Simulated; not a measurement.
A crystal relaxed with r2SCAN has space group Imm2 (No. 44) and a = 4.107 Å, b = 12.327 Å, c = 5.820 Å.

```csv
atom,site,x,y,z
Xx,4d,0.5000,0.1688,0.5000
As,4d,0.0000,0.1752,0.2632
In,2a,0.0000,0.0000,0.0011
As,2b,0.5000,0.0000,0.7226
```

The r2SCAN gap is direct at Γ: 1.62 eV. The HSE06 gap is direct at Γ: 1.90 eV. Meshes: r2SCAN 8×8×8, HSE06 4×4×4.

Question: Which element is Xx?
A. Al
B. Ga
C. B
D. Tl

Answer: A. Xx is Al: Al₂InAs₃ as one 6-atom ordering (Imm2) on the zincblende lattice. Around Al lie 4 As at 2.45–2.47 Å; around As lie 3 Al at 2.46–2.47 Å and 1 In at 2.64 Å; around In lie 4 As at 2.62–2.64 Å; around As lie 2 Al at 2.45 Å and 2 In at 2.62 Å.

Simulation only: spin-unpolarised, and no claim that this is the phase found in nature.

No spin-orbit coupling is included; it can move band edges with weight on the heavy atoms by tenths of an eV.

Timing: 6 timed runs behind this (inputs of 6 atoms) needed 22 s to 2.7 min of wall time each (median 80 s), on 4 threads of Arm Neoverse V2. The hosts were shared with other jobs. The program was a development build.
